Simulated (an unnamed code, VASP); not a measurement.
## ZnO (ZnO (10-10), 6 units): VASP beside the unnamed code

Wanted: the spread between two codes on one cell, functional and k mesh. The cell is taken from a series of runs on this material, whose earlier steps may have relaxed, scaled, displaced or heated it; both programs get it as it stands.

Calculated with the unnamed code; plane waves, with VASP 6.6.1 beside it; PBE.

### 1. The starting structure

The cell holds 24 atoms: 12 Zn and 12 O. Cell: a = 3.250 Å, b = 5.210 Å, c = 33.011 Å, α = 90.0°, β = 90.0°, γ = 90.0°. It derives from ZnO (wurtzite ZnO). Vacuum lies along c.

### 2. VASP: single point, PBE

A single point takes one fixed geometry, so differences don't come from the geometry; what else differs is listed under the comparison.

Lines of VASP's logs that name or quote its potential files are left out.

Contents of INCAR:

```
SYSTEM = ZnO
PREC = Accurate
ENCUT = 520
EDIFF = 1E-06
NELM = 120
ISMEAR = 0
SIGMA = 0.01
LREAL = .FALSE.
ALGO = Normal
GGA = PE
NBANDS = 133
LORBIT = 11
LWAVE = .FALSE.
LCHARG = .FALSE.
ISIF = 2
LDIPOL = .TRUE.
IDIPOL = 3
DIPOL = 0.5 0.5 0.5
LVHAR = .TRUE.
LASPH = .TRUE.
GGA_COMPAT = .FALSE.
EFERMI = MIDGAP
NELMDL = -8
KPAR = 4
```

Contents of POSCAR:

```
ZnO
1.0
    3.2500000000      0.0000000000      0.0000000000
    0.0000000000      5.2100000000      0.0000000000
    0.0000000000      0.0000000000     33.0111069989
Zn O
12 12
Direct
    0.0000000000      0.0350412244      0.2776758425
    0.5000000000      0.4972559624      0.2932261817
    0.5000000000      0.9994311806      0.3566160806
    0.0000000000      0.4926627068      0.3830143582
    0.0000000000      0.9954428843      0.4423581860
    0.5000000000      0.4944036400      0.4706756680
    0.5000000000      0.9944036400      0.5293243317
    0.0000000000      0.4954428843      0.5576418137
    0.0000000000      0.9926627068      0.6169856414
    0.5000000000      0.4994311807      0.6433839190
    0.5000000000      0.9972559624      0.7067738180
    0.0000000000      0.5350412244      0.7223241572
    0.0000000000      0.3854935225      0.2669674857
    0.5000000000      0.8783658247      0.2976498358
    0.5000000000      0.3797888193      0.3535925854
    0.0000000000      0.8774032692      0.3847434595
    0.0000000000      0.3785625028      0.4410622846
    0.5000000000      0.8781484630      0.4717197590
    0.5000000000      0.3781484630      0.5282802408
    0.0000000000      0.8785625028      0.5589377151
    0.0000000000      0.3774032692      0.6152565402
    0.5000000000      0.8797888193      0.6464074143
    0.5000000000      0.3783658247      0.7023501639
    0.0000000000      0.8854935224      0.7330325140
```

Contents of KPOINTS:

```
Automatic mesh
0
Gamma
8 6 1
0 0 0
```

The projector-augmented-wave data sets are Zn and O (PBE family, release 64).

Command:

```
> mpirun -np 4 vasp_std
```

Numbers of over 12 decimals in the logs are rounded to 6 here.

Output:

```text
[banner, memory and clock lines left out]
running    4 mpi-ranks, on    1 nodes
 distrk:  each k-point on    1 cores,    4 groups
 distr:  one band on    1 cores,    1 groups

 POSCAR found type information on POSCAR ZnO
 POSCAR found :  2 types and      24 ions
|                                                                             |
|               ----> ADVICE to this user running VASP <----                  |
|                                                                             |
|     You have a (more or less) 'large supercell' and for larger cells it     |
|     might be more efficient to use real-space projection operators.         |
|     Therefore, try LREAL= Auto in the INCAR file.                           |
|     Mind: For very accurate calculation, you might also keep the            |
|     reciprocal projection scheme (i.e. LREAL=.FALSE.).                      |
|                                                                             |

 LDA part: xc-table for (Slater+PW92), standard interpolation
 POSCAR, INCAR and KPOINTS ok, starting setup
 FFT: planning ... GRIDC
 FFT: planning ... GRID_SOFT
 FFT: planning ... GRID
 WAVECAR not read
 entering main loop
       N       E                     dE             d eps       ncg     rms          rms(c)
DAV:   1     0.254190812684E+04    0.25419E+04   -0.98269E+04  5336   0.191E+03
DAV:   2     0.450531245097E+03   -0.20914E+04   -0.19550E+04  5600   0.497E+02
DAV:   3    -0.703237574223E+02   -0.52086E+03   -0.50736E+03  5820   0.232E+02
DAV:   4    -0.124629961017E+03   -0.54306E+02   -0.53619E+02  5984   0.760E+01
DAV:   5    -0.125847568816E+03   -0.12176E+01   -0.12123E+01  6072   0.117E+01
DAV:   6    -0.125865777376E+03   -0.18209E-01   -0.18189E-01  6008   0.135E+00
DAV:   7    -0.125866118604E+03   -0.34123E-03   -0.34117E-03  6104   0.182E-01
DAV:   8    -0.125866126022E+03   -0.74182E-05   -0.74175E-05  6048   0.260E-02    0.359E+01
DAV:   9    -0.103842999480E+03    0.22023E+02   -0.71310E+01  8678   0.782E+01    0.210E+01
DAV:  10    -0.105541704395E+03   -0.16987E+01   -0.22937E+01  5638   0.209E+01    0.133E+01
DAV:  11    -0.105891210686E+03   -0.34951E+00   -0.87197E+00  7959   0.213E+01    0.606E+00
DAV:  12    -0.105141317816E+03    0.74989E+00   -0.20677E+00  8200   0.136E+01    0.197E+00
DAV:  13    -0.105154031493E+03   -0.12714E-01   -0.88923E-01  6032   0.312E+00    0.414E-01
DAV:  14    -0.105158336017E+03   -0.43045E-02   -0.36418E-02  6256   0.100E+00    0.275E-01
[...]
DAV:  24    -0.105160764569E+03   -0.22812E-04   -0.73931E-06  6000   0.180E-02    0.112E-02
DAV:  25    -0.105160781195E+03   -0.16626E-04   -0.23372E-06  4307   0.940E-03    0.718E-03
DAV:  26    -0.105160797670E+03   -0.16475E-04   -0.21001E-06  4303   0.154E-02    0.260E-03
DAV:  27    -0.105160805135E+03   -0.74657E-05   -0.23494E-06  4262   0.744E-03    0.157E-03
DAV:  28    -0.105160807965E+03   -0.28291E-05   -0.50717E-07  3811   0.398E-03    0.154E-03
DAV:  29    -0.105160809941E+03   -0.19764E-05   -0.11497E-07  3700   0.243E-03    0.981E-04
DAV:  30    -0.105160814149E+03   -0.42078E-05   -0.12900E-07  3596   0.354E-03    0.111E-03
DAV:  31    -0.105160815117E+03   -0.96826E-06   -0.11093E-07  3761   0.313E-03
   1 F= -.10516082E+03 E0= -.10516082E+03  d E =0.000000E+00
```

Parts of OUTCAR (step 2):

```text
ion  position               nearest neighbor table
   1  0.000  0.035  0.278-  13 1.86  14 1.93  14 1.93   2 2.95   2 2.95
   2  0.500  0.497  0.293-  13 1.93  13 1.93  14 1.99  15 2.08   1 2.95   1 2.95
   3  0.500  0.999  0.357-  16 1.98  16 1.98  15 1.98  14 2.05
   4  0.000  0.493  0.383-  15 1.98  15 1.98  16 2.01  17 2.01
   5  0.000  0.995  0.442-  18 1.99  18 1.99  17 2.00  16 2.00
   6  0.500  0.494  0.471-  17 1.99  17 1.99  19 2.00  18 2.00
   7  0.500  0.994  0.529-  20 1.99  20 1.99  18 2.00  19 2.00
   8  0.000  0.495  0.558-  19 1.99  19 1.99  20 2.00  21 2.00
   9  0.000  0.993  0.617-  22 1.98  22 1.98  21 2.01  20 2.01
  10  0.500  0.499  0.643-  21 1.98  21 1.98  22 1.98  23 2.05
  11  0.500  0.997  0.707-  24 1.93  24 1.93  23 1.99  22 2.08  12 2.95  12 2.95
  12  0.000  0.535  0.722-  24 1.86  23 1.93  23 1.93  11 2.95  11 2.95
  13  0.000  0.385  0.267-   1 1.86   2 1.93   2 1.93
  14  0.500  0.878  0.298-   1 1.93   1 1.93   2 1.99   3 2.05
  15  0.500  0.380  0.354-   4 1.98   4 1.98   3 1.98   2 2.08
  16  0.000  0.877  0.385-   3 1.98   3 1.98   5 2.00   4 2.01
  17  0.000  0.379  0.441-   6 1.99   6 1.99   5 2.00   4 2.01
  18  0.500  0.878  0.472-   5 1.99   5 1.99   7 2.00   6 2.00
  19  0.500  0.378  0.528-   8 1.99   8 1.99   6 2.00   7 2.00
  20  0.000  0.879  0.559-   7 1.99   7 1.99   8 2.00   9 2.01
  21  0.000  0.377  0.615-  10 1.98  10 1.98   8 2.00   9 2.01
  22  0.500  0.880  0.646-   9 1.98   9 1.98  10 1.98  11 2.08
  23  0.500  0.378  0.702-  12 1.93  12 1.93  11 1.99  10 2.05
  24  0.000  0.885  0.733-  12 1.86  11 1.93  11 1.93

  LATTYP: Found a simple orthorhombic cell.
 ALAT       =     3.2500000000
 B/A-ratio  =     1.6030769231
 C/A-ratio  =    10.1572636920

 Subroutine GETGRP returns: Found  4 space group operations
 (whereof  2 operations were pure point group operations)

The static configuration has the point symmetry C_1h.
 The point group associated with its full space group is C_2v.

 Found     20 irreducible k-points:

   k-points           NKPTS =     20   k-points in BZ     NKDIM =     20   number of bands    NBANDS=    133

   dimension x,y,z NGX =    24 NGY =   40 NGZ =  250
   dimension x,y,z NGXF=    48 NGYF=   80 NGZF=  500

   ENCUT  =  520.0 eV  38.22 Ry    6.18 a.u.   6.04  9.69 61.38*2*pi/ulx,y,z

   NELECT =     216.0000    total number of electrons

 k-points in reciprocal lattice and weights: Automatic mesh
   0.00000000  0.00000000  0.00000000       0.021
   0.12500000  0.00000000  0.00000000       0.042
   0.25000000  0.00000000  0.00000000       0.042
   0.37500000  0.00000000  0.00000000       0.042
   0.50000000  0.00000000  0.00000000       0.021
   0.00000000  0.16666667  0.00000000       0.042
   0.12500000  0.16666667  0.00000000       0.083
   0.25000000  0.16666667  0.00000000       0.083
   0.37500000  0.16666667  0.00000000       0.083
[...]
0.37500000  0.50000000  0.00000000       0.042
   0.50000000  0.50000000  0.00000000       0.021

 dipolmoment           0.000000      0.000000      0.000001 electrons x Angstroem

 average (electrostatic) potential at core
       1 -39.9224       2 -38.9665       3 -39.5184       4 -39.2925       5 -39.3814
       6 -39.3540       7 -39.3540       8 -39.3814       9 -39.2925      10 -39.5184
      11 -38.9664      12 -39.9224      13 -75.9317      14 -77.0072      15 -76.4904
      16 -76.7298      17 -76.6277      18 -76.6608      19 -76.6608      20 -76.6277
      21 -76.7298      22 -76.4904      23 -77.0072      24 -75.9317

 E-fermi :  -1.7423

 k-point     1 :       0.0000    0.0000    0.0000
  band No.  band energies     occupation
    ...
    104      -2.4467      2.00000
    105      -2.4395      2.00000
    106      -2.4386      2.00000
    107      -2.1287      2.00000
    108      -2.1227      2.00000
    109      -1.3619      0.00000
    110      -0.7933      0.00000
    111      -0.0508      0.00000
    112       0.7779      0.00000
    113       1.6185      0.00000
    ...

 k-point     2 :       0.1250    0.0000    0.0000
  band No.  band energies     occupation
    ...
    104      -2.5811      2.00000
    105      -2.5324      2.00000
    106      -2.5144      2.00000
    107      -2.4631      2.00000
    108      -2.4349      2.00000
    109      -0.6530      0.00000
    110      -0.2729      0.00000
    111       0.3270      0.00000
    112       1.0720      0.00000
    113       1.8752      0.00000
    ...

 k-point     3 :       0.2500    0.0000    0.0000
  band No.  band energies     occupation
    ...
    104      -2.9329      2.00000
    105      -2.8301      2.00000
    106      -2.7927      2.00000
    107      -2.6633      2.00000
    108      -2.6328      2.00000
    109       0.5394      0.00000
    110       0.7568      0.00000
    111       1.1379      0.00000
    112       1.6933      0.00000
    113       2.4050      0.00000
    ...

  Total        8.2546627      9.2014367      1.3323613      0.0000000      0.0000000      0.0000000
  in kB       23.6607629     26.3745497      3.8190156      0.0000000      0.0000000      0.0000000
  external PRESSURE =      17.9514427 kB  Pullay stress =       0.0000000 kB

  energy-cutoff  :      520.00
  volume of cell :      558.96
      direct lattice vectors                 reciprocal lattice vectors
     3.250000000  0.000000000  0.000000000     0.307692308  0.000000000  0.000000000
     0.000000000  5.210000000  0.000000000     0.000000000  0.191938580  0.000000000
     0.000000000  0.000000000 33.011106999     0.000000000  0.000000000  0.030292834

 POSITION                                       TOTAL-FORCE (eV/Angst)
 -----------------------------------------------------------------------------------
      0.00000      0.18256      9.16639         0.000000     -0.050292     -0.029968
      1.62500      2.59070      9.67972         0.000000      0.004873      0.029805
      1.62500      5.20704     11.77229         0.000000     -0.006251     -0.014964
      0.00000      2.56677     12.64373         0.000000      0.001214      0.008781
      0.00000      5.18626     14.60273         0.000000     -0.003531     -0.005290
      1.62500      2.57584     15.53752         0.000000     -0.002134      0.001778
      1.62500      5.18084     17.47358         0.000000     -0.002134     -0.001778
      0.00000      2.58126     18.40837         0.000000     -0.003531      0.005290
      0.00000      5.17177     20.36738         0.000000      0.001214     -0.008781
      1.62500      2.60204     21.23882         0.000000     -0.006251      0.014964
      1.62500      5.19570     23.33139         0.000000      0.004873     -0.029805
      0.00000      2.78756     23.84472         0.000000     -0.050292      0.029968
      0.00000      2.00842      8.81289         0.000000      0.069245     -0.088706
      1.62500      4.57629      9.82575         0.000000     -0.029836      0.014426
      1.62500      1.97870     11.67248         0.000000      0.016933     -0.033863
      0.00000      4.57127     12.70081         0.000000     -0.006790      0.007503
      0.00000      1.97231     14.55995         0.000000      0.005100     -0.009074
      1.62500      4.57515     15.57199         0.000000      0.001470      0.005300
      1.62500      1.97015     17.43912         0.000000      0.001470     -0.005300
      0.00000      4.57731     18.45115         0.000000      0.005100      0.009074
      0.00000      1.96627     20.31030         0.000000     -0.006790     -0.007503
      1.62500      4.58370     21.33862         0.000000      0.016933      0.033863
      1.62500      1.97129     23.18536         0.000000     -0.029836     -0.014426
      0.00000      4.61342     24.19821         0.000000      0.069245      0.088706
 -----------------------------------------------------------------------------------
    total drift:                                0.000000     -0.008100      0.000054

  FREE ENERGIE OF THE ION-ELECTRON SYSTEM (eV)
  ---------------------------------------------------
  free  energy   TOTEN  =      -105.1608151170 eV

  energy  without entropy=     -105.1608151170  energy(sigma->0) =     -105.16081512

 vacuum level on the upper side and lower side of the slab         3.669         3.669

 total charge
# of ion       s       p       d       tot
------------------------------------------
    1        0.510   0.476   9.880  10.866
    2        0.463   0.486   9.901  10.850
    3        0.455   0.472   9.894  10.820
    4        0.452   0.467   9.895  10.814
    5        0.451   0.468   9.896  10.816
    6        0.451   0.466   9.896  10.813
    7        0.451   0.466   9.896  10.813
    8        0.451   0.468   9.896  10.816
    9        0.452   0.467   9.895  10.814
   10        0.455   0.472   9.894  10.820
   11        0.463   0.486   9.901  10.850
   12        0.510   0.476   9.880  10.866
   13        1.557   3.426   0.000   4.983
   14        1.552   3.452   0.000   5.004
   15        1.552   3.435   0.000   4.988
   16        1.550   3.448   0.000   4.999
   17        1.550   3.444   0.000   4.994
   18        1.550   3.446   0.000   4.996
   19        1.550   3.446   0.000   4.996
   20        1.550   3.444   0.000   4.994
   21        1.550   3.448   0.000   4.999
   22        1.552   3.435   0.000   4.988
   23        1.552   3.452   0.000   5.004
   24        1.557   3.426   0.000   4.983
--------------------------------------------------
tot         24.190  46.973 118.724 189.886

[... 3 further parts left out ...]
```

(Continued in part 2 of 2.)

[Lines on the potential files, build, host, timing and source positions are cut from VASP's logs without a mark.]

[Logs are printed without paths, hosts, clocks, repeated set-up lines and the standing remarks that a program may print on its own settings, such as how far it seeks lower states.]

[Hosts, paths, dates, database ids (printed as entryN), source tags and the programs' standing remarks are cut or masked in the printed files.]

[VASP runs that did not converge can be left out without a line of their own.]
